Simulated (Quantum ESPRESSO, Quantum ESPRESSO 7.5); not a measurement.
**H on top sites of RuAl(110): a series in the coverage**

What law, if any, do the results for H on top sites of RuAl(110) follow against the coverage?

Program: Quantum ESPRESSO 7.5. Level of theory: plane-wave DFT, PBE, GBRV ultrasoft pseudopotentials. Results are calculated unless marked as measured.

The structure was built from a prototype and need not be the compound's stable phase.

### Step 1. Starting point

It takes space group Pm-3m (No. 221, cubic). The conventional cell has a = 2.990 Å, b = 2.990 Å, c = 2.990 Å, α = 90.00°, β = 90.00°, γ = 90.00°. Ru has 8 Al at 2.59 Å nearest. Nearest to Al lie 8 Ru at 2.59 Å. Farther neighbours are not listed.

Set-up: Slabs of 3 layers, covered on the upper face; adsorbates and the top layer relax in a periodic cell, the rest is held (the clean slab relaxes both outer layers); a run under open boundaries (ESM, bc1) gives both vacuum levels. Cells of one to 6 surface sites carry the coverages, on meshes of like density; cold smearing of 0.02 Ry. The slabs take the lattice constants of the bulk relaxed by the same program.

Members 0.25, 0.3333, 0.5 and 0.6667 took the same steps and show in the table alone.

### Step 2. Relaxing cell and ions of the reference

The bulk crystal is relaxed in cell and atoms; the members are built on its lattice constants.

Input file ref.vc.in:

```
&control
  prefix = 'ref.vc'
  outdir = './out'
  pseudo_dir = './pseudo'
  nstep = 40
  forc_conv_thr = 0.0003
  calculation = 'vc-relax'
/
&system
  ibrav = 0
  nat = 4
  ntyp = 2
  ecutwfc = 50
  ecutrho = 250
  occupations = 'smearing'
  smearing = 'mv'
  degauss = 0.02
/
&electrons
  conv_thr = 1e-09
  mixing_beta = 0.4
  electron_maxstep = 120
/
&ions
/
&cell
  press_conv_thr = 0.3
/
ATOMIC_SPECIES
  Ru  101.0700  ru_pbe_v1.2.uspp.F.UPF
  Al  26.9815  al_pbe_v1.uspp.F.UPF
CELL_PARAMETERS angstrom
  2.99000000000000 0.00000000000000 0.00000000000000
  0.00000000000000 4.22849855149556 0.00000000000000
  0.00000000000000 0.00000000000000 4.22849855149556
ATOMIC_POSITIONS crystal
  Ru  0.000000000000 0.000000000000 0.000000000000
  Al  0.500000000000 0.500000000000 0.000000000000
  Ru  0.000000000000 0.500000000000 0.500000000000
  Al  0.500000000000 0.000000000000 0.500000000000
K_POINTS automatic
  14 10 10 0 0 0
```

Started as:

```
$ OMP_NUM_THREADS=1 mpirun -n 16 pw.x -nk 16 -in ref.vc.in > ref.vc.out
```

Output:

```text
Program PWSCF v.7.5 starts
[citation notice left out]

     Parallel version (MPI & OpenMP), running on      16 processor cores
     Number of MPI processes:                16
     Threads/MPI process:                     1

     MPI processes distributed on     1 nodes
[...]
Current dimensions of program PWSCF are:
     Max number of different atomic species (ntypx) = 10
     Max number of k-points (npk) =  40000
     Max angular momentum in pseudopotentials (lmaxx) =  4
     Found identity + (  0.0000 -0.5000 -0.5000) symmetry
     This is a supercell, fractional translations are disabled
     Message from routine setup:
     using ibrav=0 with symmetry is DISCOURAGED, use correct ibrav instead

     K-points division:     npool     =      16
     Subspace diagonalization in iterative solution of the eigenvalue problem:
     a serial algorithm will be used

     G-vector sticks info
     --------------------
     sticks:   dense  smooth     PW     G-vecs:    dense   smooth      PW
     Sum         901     715    225                24085    17205    2911

     Using Slab Decomposition

     bravais-lattice index     =            0
     lattice parameter (alat)  =       5.6503  a.u.
     unit-cell volume          =     360.7781 (a.u.)^3
     number of atoms/cell      =            4
     number of atomic types    =            2
     number of electrons       =        38.00
     number of Kohn-Sham states=           23
     kinetic-energy cutoff     =      50.0000  Ry
     charge density cutoff     =     250.0000  Ry
     scf convergence threshold =      1.0E-09
     mixing beta               =       0.4000
     number of iterations used =            8  plain     mixing
     energy convergence thresh.=      1.0E-04
     force convergence thresh. =      3.0E-04
     press convergence thresh. =      3.0E-01
     Exchange-correlation= SLA  PW   PBE  PBE
                           (   1   4   3   4   0   0   0)
     nstep                     =           40

     celldm(1)=   5.650281  celldm(2)=   0.000000  celldm(3)=   0.000000
     celldm(4)=   0.000000  celldm(5)=   0.000000  celldm(6)=   0.000000

     crystal axes: (cart. coord. in units of alat)
               a(1) = (   1.000000   0.000000   0.000000 )
               a(2) = (   0.000000   1.414214   0.000000 )
               a(3) = (   0.000000   0.000000   1.414214 )

     reciprocal axes: (cart. coord. in units 2 pi/alat)
               b(1) = (  1.000000  0.000000  0.000000 )
               b(2) = (  0.000000  0.707107  0.000000 )
               b(3) = (  0.000000  0.000000  0.707107 )

     PseudoPot. # 1 for Ru read from file:
     ./pseudo/ru_pbe_v1.2.uspp.F.UPF
     Pseudo is Ultrasoft + core correction, Zval = 16.0
     Generated by new atomic code, or converted to UPF format
     Using radial grid of  967 points,  6 beta functions with:
                l(1) =   0
                l(2) =   0
                l(3) =   1
                l(4) =   1
                l(5) =   2
                l(6) =   2
     Q(r) pseudized with  8 coefficients,  rinner =    1.300   1.300   1.300
                                                       1.300   1.300

     PseudoPot. # 2 for Al read from file:
     ./pseudo/al_pbe_v1.uspp.F.UPF
     Pseudo is Ultrasoft + core correction, Zval =  3.0
     Generated by new atomic code, or converted to UPF format
     Using radial grid of  893 points,  3 beta functions with:
                l(1) =   0
                l(2) =   1
                l(3) =   2
     Q(r) pseudized with  8 coefficients,  rinner =    0.900   0.900   0.900
                                                       0.900   0.900

     atomic species   valence    mass     pseudopotential
     Ru               16.00   101.07000     Ru( 1.00)
     Al                3.00    26.98150     Al( 1.00)

     16 Sym. Ops., with inversion, found

   Cartesian axes

     site n.     atom                  positions (alat units)
         1        Ru     tau(   1) = (   0.0000000   0.0000000   0.0000000  )
         2        Al     tau(   2) = (   0.5000000   0.7071068   0.0000000  )
         3        Ru     tau(   3) = (   0.0000000   0.7071068   0.7071068  )
         4        Al     tau(   4) = (   0.5000000   0.0000000   0.7071068  )

     number of k points=   168  Marzari-Vanderbilt smearing, width (Ry)=  0.0200

     Number of k-points >= 100: set verbosity='high' to print them.

     Dense  grid:    24085 G-vectors     FFT dimensions: (  30,  45,  45)

     Smooth grid:    17205 G-vectors     FFT dimensions: (  25,  36,  36)

     Estimated max dynamical RAM per process >      35.58 MB

     Estimated total dynamical RAM >     481.11 MB

     Initial potential from superposition of free atoms

     starting charge      35.9950, renormalised to      38.0000

     negative rho (up, down):  1.544E-01 0.000E+00
     Starting wfcs are   34 randomized atomic wfcs

     total cpu time spent up to now is        1.1 secs

     per-process dynamical memory:    34.8 Mb

     Self-consistent Calculation

     iteration #  1     ecut=    50.00 Ry     beta= 0.40
     Davidson diagonalization with overlap
     ethr =  1.00E-02,  avg # of iterations =  2.5

     negative rho (up, down):  1.545E-01 0.000E+00

     total cpu time spent up to now is        1.9 secs

     total energy              =    -400.85574008 Ry
     estimated scf accuracy    <       4.20190638 Ry

     iteration #  2     ecut=    50.00 Ry     beta= 0.40
[...]
negative rho (up, down):  1.527E-01 0.000E+00

[...]
total energy              =    -401.97010901 Ry
     estimated scf accuracy    <       0.90187861 Ry

     iteration #  3     ecut=    50.00 Ry     beta= 0.40
[...]
negative rho (up, down):  1.511E-01 0.000E+00

[...]
total energy              =    -402.11358267 Ry
     estimated scf accuracy    <       0.01880862 Ry

     iteration #  4     ecut=    50.00 Ry     beta= 0.40
[...]
negative rho (up, down):  1.515E-01 0.000E+00

[...]
total energy              =    -402.11651896 Ry
     estimated scf accuracy    <       0.00327437 Ry

     iteration #  5     ecut=    50.00 Ry     beta= 0.40
[...]
negative rho (up, down):  1.515E-01 0.000E+00

[...]
total energy              =    -402.11692050 Ry
     estimated scf accuracy    <       0.00163639 Ry

     iteration #  6     ecut=    50.00 Ry     beta= 0.40
[...]
0.00000000   0.00000000  -0.00001474            0.00        0.00       -2.17

     Energy error            =      4.5E-04 Ry
     Gradient error          =      0.0E+00 Ry/Bohr
     Cell gradient error     =      2.2E+00 kbar

     number of scf cycles    =   2
     number of bfgs steps    =   1

     enthalpy           old  =    -402.1169665962 Ry
     enthalpy           new  =    -402.1174196403 Ry

     CASE: enthalpy          _new < enthalpy          _old

     new trust radius        =       0.0013215649 bohr
     new conv_thr            =            1.0E-11 Ry

     new unit-cell volume =    365.60928 a.u.^3 (    54.17771 Ang^3 )
     density =      7.84952 g/cm^3

CELL_PARAMETERS (angstrom)
   3.003818103   0.000000000   0.000000000
   0.000000000   4.246914223   0.000000000
   0.000000000   0.000000000   4.246914223

ATOMIC_POSITIONS (crystal)
Ru               0.0000000000        0.0000000000        0.0000000000
Al               0.5000000000        0.5000000000        0.0000000000
Ru               0.0000000000        0.5000000000        0.5000000000
Al               0.5000000000        0.0000000000        0.5000000000

[...]
NEW-OLD atomic charge density approx. for the potential
     New effective cutoffs (rho, wfc):  247.63   49.56

     negative rho (up, down):  1.501E-01 0.000E+00

     total cpu time spent up to now is       18.2 secs

     per-process dynamical memory:    45.9 Mb

     Self-consistent Calculation

     iteration #  1     ecut=    50.00 Ry     beta= 0.40
     Davidson diagonalization with overlap
     ethr =  1.00E-06,  avg # of iterations =  2.0

     Threshold (ethr) on eigenvalues was too large:
     Diagonalizing with lowered threshold

     Davidson diagonalization with overlap
     ethr =  6.72E-10,  avg # of iterations =  4.0

     negative rho (up, down):  1.501E-01 0.000E+00

     total cpu time spent up to now is       20.0 secs

     total energy              =    -402.11742168 Ry
     estimated scf accuracy    <       0.00000059 Ry

[...]
iteration #  8     ecut=    50.00 Ry     beta= 0.40
[...]
negative rho (up, down):  1.501E-01 0.000E+00

[...]
End of self-consistent calculation

     Number of k-points >= 100: set verbosity='high' to print the bands.

     the Fermi energy is    15.9876 ev

!    total energy              =    -402.11742186 Ry
     estimated scf accuracy    <          5.8E-12 Ry
     smearing contrib. (-TS)   =       0.00139788 Ry
     internal energy E=F+TS    =    -402.11881974 Ry

     The total energy is F=E-TS. E is the sum of the following terms:
     one-electron contribution =    -140.30619859 Ry
     hartree contribution      =      91.11957610 Ry
     xc contribution           =     -60.83962886 Ry
     ewald contribution        =    -292.09256838 Ry

     convergence has been achieved in   8 iterations

     negative rho (up, down):  1.501E-01 0.000E+00

     Forces acting on atoms (cartesian axes, Ry/au):

     atom    1 type  1   force =     0.00000000    0.00000000    0.00000000
     atom    2 type  2   force =     0.00000000    0.00000000    0.00000000
     atom    3 type  1   force =     0.00000000    0.00000000    0.00000000
     atom    4 type  2   force =     0.00000000    0.00000000    0.00000000

     Total force =     0.000000     Total SCF correction =     0.000000

     Computing stress (Cartesian axis) and pressure

     negative rho (up, down):  1.501E-01 0.000E+00
          total   stress  (Ry/bohr**3)                   (kbar)     P=        0.03
   0.00000231   0.00000000   0.00000000            0.34        0.00        0.00
   0.00000000  -0.00000082   0.00000000            0.00       -0.12        0.00
   0.00000000   0.00000000  -0.00000082            0.00        0.00       -0.12

     Energy error            =      2.2E-06 Ry
     Gradient error          =      0.0E+00 Ry/Bohr
     Cell gradient error     =      3.4E-01 kbar

     number of scf cycles    =   3
     number of bfgs steps    =   2

     enthalpy           old  =    -402.1174196403 Ry
     enthalpy           new  =    -402.1174218570 Ry

     CASE: enthalpy          _new < enthalpy          _old

     new trust radius        =       0.0002098221 bohr
     new conv_thr            =            1.0E-11 Ry

     new unit-cell volume =    365.61093 a.u.^3 (    54.17795 Ang^3 )
     density =      7.84949 g/cm^3

CELL_PARAMETERS (angstrom)
   3.003982914   0.000000000   0.000000000
   0.000000000   4.246807297   0.000000000
   0.000000000   0.000000000   4.246807297

ATOMIC_POSITIONS (crystal)
Ru               0.0000000000        0.0000000000        0.0000000000
Al               0.5000000000        0.5000000000        0.0000000000
Ru               0.0000000000        0.5000000000        0.5000000000
Al               0.5000000000        0.0000000000        0.5000000000

[...]
NEW-OLD atomic charge density approx. for the potential
     New effective cutoffs (rho, wfc):  247.64   49.57

     negative rho (up, down):  1.501E-01 0.000E+00

     total cpu time spent up to now is       25.6 secs

     per-process dynamical memory:    43.0 Mb

[...]
!    total energy              =    -402.11742191 Ry
[...]
Total force =     0.000000     Total SCF correction =     0.000000
[...]
Self-consistent Calculation

     iteration #  1     ecut=    50.00 Ry     beta= 0.40
     Davidson diagonalization with overlap
     ethr =  1.00E-06,  avg # of iterations = 13.4

     negative rho (up, down):  1.558E-01 0.000E+00

     total cpu time spent up to now is       34.1 secs

     total energy              =    -400.60692120 Ry
     estimated scf accuracy    <       4.67198572 Ry

[...]
iteration # 15     ecut=    50.00 Ry     beta= 0.40
[...]
negative rho (up, down):  1.501E-01 0.000E+00

[...]
End of self-consistent calculation

     Number of k-points >= 100: set verbosity='high' to print the bands.

     the Fermi energy is    15.9875 ev

!    total energy              =    -402.11742948 Ry
     estimated scf accuracy    <          2.7E-12 Ry
     smearing contrib. (-TS)   =       0.00139799 Ry
     internal energy E=F+TS    =    -402.11882747 Ry

     The total energy is F=E-TS. E is the sum of the following terms:
     one-electron contribution =    -140.30688052 Ry
     hartree contribution      =      91.11980059 Ry
     xc contribution           =     -60.83962122 Ry
     ewald contribution        =    -292.09212632 Ry

     convergence has been achieved in  15 iterations

     negative rho (up, down):  1.501E-01 0.000E+00

     Forces acting on atoms (cartesian axes, Ry/au):

     atom    1 type  1   force =     0.00000000    0.00000000    0.00000000
     atom    2 type  2   force =     0.00000000    0.00000000    0.00000000
     atom    3 type  1   force =     0.00000000    0.00000000    0.00000000
     atom    4 type  2   force =     0.00000000    0.00000000    0.00000000

     Total force =     0.000000     Total SCF correction =     0.000000

     Computing stress (Cartesian axis) and pressure

     negative rho (up, down):  1.501E-01 0.000E+00
          total   stress  (Ry/bohr**3)                   (kbar)     P=        0.04
   0.00000178   0.00000000   0.00000000            0.26        0.00        0.00
   0.00000000  -0.00000044   0.00000000            0.00       -0.07        0.00
   0.00000000   0.00000000  -0.00000044            0.00        0.00       -0.07

[...]
=------------------------------------------------------------------------------=
   JOB DONE.
=------------------------------------------------------------------------------=
```

It took 48 s on 16 MPI ranks of Arm Neoverse V1, shared host; peak memory 1.1 GiB; 13 min of CPU time.

Relaxation path:

```
step  energy less that of the first step (eV)  largest force (eV/Å)  volume (Å³)
   1                                   0.0000                0.0000        53.46
   2                                  -0.0062                0.0000        54.23
   3                                  -0.0062                0.0000        54.18
   4                                  -0.0062                0.0000        54.18
   5                                  -0.0063                0.0000        54.18
```

```csv
cell as run,before,after,change
a (Å),2.990,3.004,+0.5 %
b (Å),4.228,4.247,+0.4 %
c (Å),4.228,4.247,+0.4 %
volume (Å³/atom),13.37,13.54,+1.3 %
```

 The last row is no step: it is a fresh SCF in the final cell with a new plane-wave basis, -0 meV from the row before.

Read from the output:

- free energy: -5471.0863 eV
- Fermi energy: 15.99 eV

(Continued in part 2 of 10.)

[Logs are printed without paths, hosts, clocks, repeated set-up lines and the standing remarks that a program may print on its own settings, such as how far it seeks lower states.]

[Hosts, paths, dates, database ids (printed as entryN), source tags and the programs' standing remarks are cut or masked in the printed files.]

[Maps of the electrostatic potential energy from the unnamed code leave out the sawtooth potential of an applied field or a dipole correction, so their vacuum need not be flat; planar profiles and work functions include it.]
